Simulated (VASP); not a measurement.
# ZnO in VASP: further runs

One slab, ZnO, is run at these levels: PBE+D3(BJ); tasks: single point.

Program: VASP 6.6.1. These are calculated values, not measurements. Logs are shortened: lines on timing, memory, paths and dates and some standing lists are left out, and cuts for length are marked.

## Step 1: The slab as given

The cell holds a slab with vacuum, 2 atoms: a = 3.271 Å, b = 3.271 Å, c = 28.000 Å, α = 90.00°, β = 90.00°, γ = 120.00°.

The cell was built by a generator and needn't be a form met in nature.

## Step 2: Single point, PBE+D3(BJ)

INCAR

```
SYSTEM = ZnO
PREC = Accurate
ENCUT = 520
EDIFF = 1E-6
ISMEAR = 0
SIGMA = 0.1
LREAL = .False.
LASPH = .True.
NELM = 100
ALGO = Normal
ISIF = 2
LWAVE = .False.
LCHARG = .False.
LDIPOL = .True.
IDIPOL = 3
DIPOL = 0.5 0.5 0.500
GGA = PE
IVDW = 12
NBANDS = 16
```

KPOINTS

```
regular mesh
0
Gamma
  9 9 1
  0 0 0
```

POSCAR

```
ZnO
1.0
    3.2707357444      0.0000000000      0.0000000000
   -1.6353678722      2.8325402437      0.0000000000
    0.0000000000      0.0000000000     28.0000000000
Zn O
1 1
Direct
    0.3333333333      0.6666666667      0.4999999933
    0.6666666667      0.3333333333      0.5000000067
```

Potentials or basis: VASP PAW PBE potentials, release 64 (Zn, O).

Command:

```sh
cat potpaw_PBE.64/Zn/POTCAR potpaw_PBE.64/O/POTCAR > POTCAR
mpirun -np 1 vasp_std > vasp.out
```

OUTCAR:

```text
SYSTEM = ZnO
   PREC = Accurate
   ENCUT = 520
   EDIFF = 1E-6
   ISMEAR = 0
   LREAL = .False.
   LASPH = .True.
   NELM = 100
   ISIF = 2
   GGA = PE
   IVDW = 12
 IVDW          = 12

 ion  position               nearest neighbor table
   1  0.333  0.667  0.500-   2 1.89   2 1.89   2 1.89
   2  0.667  0.333  0.500-   1 1.89   1 1.89   1 1.89

  LATTYP: Found a hexagonal cell.
 ALAT       =     3.2707357444
 C/A-ratio  =     8.5607649740

  Lattice vectors:

 A1 = (   3.2707357444,   0.0000000000,   0.0000000000)
 A2 = (  -1.6353678722,   2.8325402437,   0.0000000000)
 A3 = (   0.0000000000,   0.0000000000,  28.0000000000)

Analysis of symmetry for initial positions (statically):
=====================================================================
 Subroutine PRICEL returns:
 Original cell was already a primitive cell.

 Routine SETGRP: Setting up the symmetry group for a
 hexagonal supercell.

 Subroutine GETGRP returns: Found 12 space group operations
 (whereof 12 operations were pure point group operations)
 out of a pool of 24 trial point group operations.

The static configuration has the point symmetry D_3h.

Analysis of symmetry for dynamics (positions and initial velocities):
=====================================================================
 Subroutine PRICEL returns:
 Original cell was already a primitive cell.

 Routine SETGRP: Setting up the symmetry group for a
 hexagonal supercell.

 Subroutine GETGRP returns: Found 12 space group operations
 (whereof 12 operations were pure point group operations)
 out of a pool of 24 trial point group operations.

The dynamic configuration has the point symmetry D_3h.

 Subroutine INISYM returns: Found 12 space group operations
 (whereof 12 operations are pure point group operations),
 and found     1 'primitive' translations

----------------------------------------------------------------------------------------

                                     Primitive cell

  volume of cell :     259.4057

  direct lattice vectors                    reciprocal lattice vectors
     3.270735744  0.000000000  0.000000000     0.305741606  0.176519999  0.000000000
    -1.635367872  2.832540244  0.000000000     0.000000000  0.353039997  0.000000000
     0.000000000  0.000000000 28.000000000     0.000000000  0.000000000  0.035714286

  length of vectors
     3.270735744  3.270735744 28.000000000     0.353039997  0.353039997  0.035714286

  position of ions in fractional coordinates (direct lattice)
[... 72 lines left out ...]
   ISIF   =      2    stress and relaxation
   ISYM   =      2    0-nonsym 1-usesym 2-fastsym
   POTIM  = 0.5000    time-step for ionic-motion
   TEBEG  =    0.0;   TEEND  =   0.0 temperature during run
   PSTRESS=    0.0 pullay stress
   NELECT =      18.0000    total number of electrons
   NUPDOWN=      -1.0000    fix difference up-down
   EMIN   =  10.00;   EMAX   =-10.00  energy-range for DOS
   EFERMI =   0.00;   METHOD = LEGACY
   ISMEAR =     0;   SIGMA  =   0.10  broadening in eV -4-tet -1-fermi 0-gaus
   EFERMI_NEDOS =   21; number of points for ismear=-14 and -15
   IALGO  =     38    algorithm
   IMIX   =      4    mixing-type and parameters
     AMIX     =   0.40;   BMIX     =  1.00
     AMIX_MAG =   1.60;   BMIX_MAG =  1.00
  volume/ion in A,a.u.               =     129.70       875.28
  Fermi-wavevector in a.u.,A,eV,Ry     =   0.672727  1.271271  6.157483  0.452562
  Thomas-Fermi vector in A             =   1.748934
   LORBIT       =      0    0 simple, 1 ext, 2 COOP (PROOUT), +10 PAW based schemes
   GGA     = PE    functional components
   LHFCALC =     F    Hartree Fock is set to
   AEXX    =    0.0000 exact exchange contribution
   IVDW    =    12    specifies the selected vdW correction
   LEPSILON=     F    determine dielectric tensor
   LRPA    =     F    only Hartree local field effects (RPA)
 non-spin polarized calculation
 Gauss-broadening in eV      SIGMA  =   0.10
  energy-cutoff  :      520.00
  volume of cell :      259.41
 maximum number of plane-waves:      7038
   NGX = 13   NGY = 13   NGZ =105

 dipolmoment           0.000000      0.000000      0.000000 electrons x Angstroem

 number of electron      18.0000026 magnetization

 dipolmoment           0.000000      0.000000     -0.000000 electrons x Angstroem

 Free energy of the ion-electron system (eV)
  ---------------------------------------------------
  ext. energy  EPLUGINS =         0.00000000
  ---------------------------------------------------
  free energy    TOTEN  =        -8.47790974 eV

  energy without entropy =       -8.47790974  energy(sigma->0) =       -8.47790974

 E-fermi :  -4.1046     XC(G=0):  -1.4626

 val. band max:       -4.5884297080   @ k =   0.0000   0.0000   0.0000
 cond. band min:      -2.9299162613   @ k =   0.0000   0.0000   0.0000
 fundamental gap:      1.6585134467
 Fermi energy:        -4.1045999779

 k-point     1 :       0.0000    0.0000    0.0000
  band No.  band energies     occupation
      1     -22.1324      2.00000
      2     -10.7691      2.00000
      3     -10.7691      2.00000
      4      -9.3927      2.00000
      5      -9.3536      2.00000
      6      -9.3536      2.00000
[... 205 lines left out ...]
      3      -9.8654      2.00000
      4      -9.5221      2.00000
      5      -9.4825      2.00000
      6      -8.6956      2.00000
[... 8 lines left out ...]
     15       6.2353      0.00000
     16       6.7248      0.00000

------------------------ aborting loop because EDIFF is reached ----------------------------------------

 vacuum level on the upper side and lower side of the slab       (xc-potential included)        -0.008        -0.008

 Edisp (eV)   -0.16316

 E8    (eV) :    -0.0656

  FORCE on cell =-STRESS in cart. coord.  units (eV):
  Direction    XX          YY          ZZ          XY          YZ          ZX
  --------------------------------------------------------------------------------------
  -------------------------------------------------------------------------------------
  Total       0.25843     0.25843    -0.02301     0.00000     0.00000     0.00000
  in kB       1.59615     1.59615    -0.14212     0.00000     0.00000     0.00000
  external pressure =        1.02 kB  Pullay stress =        0.00 kB

 VOLUME and BASIS-vectors are now :
 -----------------------------------------------------------------------------
  energy-cutoff  :      520.00
  volume of cell :      259.41
      direct lattice vectors                 reciprocal lattice vectors
     3.270735744  0.000000000  0.000000000     0.305741606  0.176519999  0.000000000
    -1.635367872  2.832540244  0.000000000     0.000000000  0.353039997  0.000000000
     0.000000000  0.000000000 28.000000000     0.000000000  0.000000000  0.035714286

 POSITION                                       TOTAL-FORCE (eV/Angst)
 -----------------------------------------------------------------------------------
     -0.00000      1.88836     14.00000         0.000000      0.000000      0.000000
      1.63537      0.94418     14.00000        -0.000000      0.000000      0.000000
 -----------------------------------------------------------------------------------
    total drift:                                0.000009     -0.000005     -0.000250

  FREE ENERGIE OF THE ION-ELECTRON SYSTEM (eV)
  ---------------------------------------------------
  free  energy   TOTEN  =        -8.6410733364 eV

  energy  without entropy=       -8.6410733364  energy(sigma->0) =       -8.64107334

 vacuum level on the upper side and lower side of the slab         0.572         0.572
```

stdout:

```text
POSCAR found type information on POSCAR ZnO
 POSCAR found :  2 types and       2 ions
 scaLAPACK will be used
 LDA part: xc-table for (Slater+PW92), standard interpolation
 POSCAR, INCAR and KPOINTS ok, starting setup
 FFT: planning ... GRIDC
 FFT: planning ... GRID_SOFT
 FFT: planning ... GRID
 WAVECAR not read
 entering main loop
```

Wall time 45 s (1 thread of AMD EPYC 9R45 (Zen 5), shared host); peak memory 0.33 GiB.

What came out:

| Item | Value |
| --- | --- |
| Free energy | -8.6411 eV |
| Band gap on the k mesh | 1.66 eV, direct |
| Dispersion energy per atom | -0.082 eV |

Levels at points of the mesh, in eV from the valence-band top:
```csv
k point,band 5,band 6,band 7,band 8,band 9,band 10,band 11,band 12,band 13,band 14
"(0.00, 0.00, 0.00)",-4.77,-4.77,-2.58,0.00,0.00,1.66,4.44,5.09,5.36,5.44
```

## Step 3: Single point, PBE+D3(BJ)

This run uses another cell than the first one, of 123.41 Å³/atom, 0.952 times its volume.

INCAR

```
SYSTEM = ZnO
ALGO = Normal
DIPOL = 0.5 0.5 0.500
EDIFF = 1E-7
ENCUT = 520
GGA = PE
IDIPOL = 3
ISIF = 2
ISMEAR = 0
IVDW = 12
LASPH = .True.
LCHARG = .False.
LDIPOL = .True.
LREAL = .False.
LWAVE = .False.
NBANDS = 16
NELM = 100
PREC = Accurate
SIGMA = 0.1
```

KPOINTS

```
k-points
0
Gamma
  9 9 1
  0 0 0
```

POSCAR

```
ZnO
1.0
    3.1904657967      0.0000000000      0.0000000000
   -1.5952328984      2.7630244299      0.0000000000
    0.0000000000      0.0000000000     28.0000000000
Zn O
1 1
Direct
    0.3333333333      0.6666666667      0.5067142857
    0.6666666667      0.3333333333      0.4932857143
```

Potentials or basis: VASP PAW PBE potentials, release 64 (Zn, O).

Command:

```sh
cat potpaw_PBE.64/Zn/POTCAR potpaw_PBE.64/O/POTCAR > POTCAR
mpirun -np 1 vasp_std > vasp.out
```

It took 49 s on 1 thread of AMD EPYC 9R45 (Zen 5), shared host; peak memory 0.33 GiB.

The run converged. Its results:

| Item | Value |
| --- | --- |
| Free energy | -8.4137 eV |
| Largest force | 0.946 eV/Å |
| Band gap on the k mesh | 1.41 eV, direct |
| Dispersion energy per atom | -0.086 eV |

Forces in eV/Å, atoms in the order of the input:
```
Zn   0.000  0.000 -0.946
O    0.000  0.000  0.946
```

Levels at points of the mesh, in eV from the valence-band top:
| k point | band 5 | band 6 | band 7 | band 8 | band 9 | band 10 | band 11 | band 12 | band 13 | band 14 |
| --- | --- | --- | --- | --- | --- | --- | --- | --- | --- | --- |
| (0.00, 0.00, 0.00) | -4.88 | -4.88 | -2.90 | 0.00 | 0.00 | 1.41 | 3.86 | 4.37 | 5.07 | 5.80 |

PBE gaps usually lie below the measured ones, often by a third to a half.
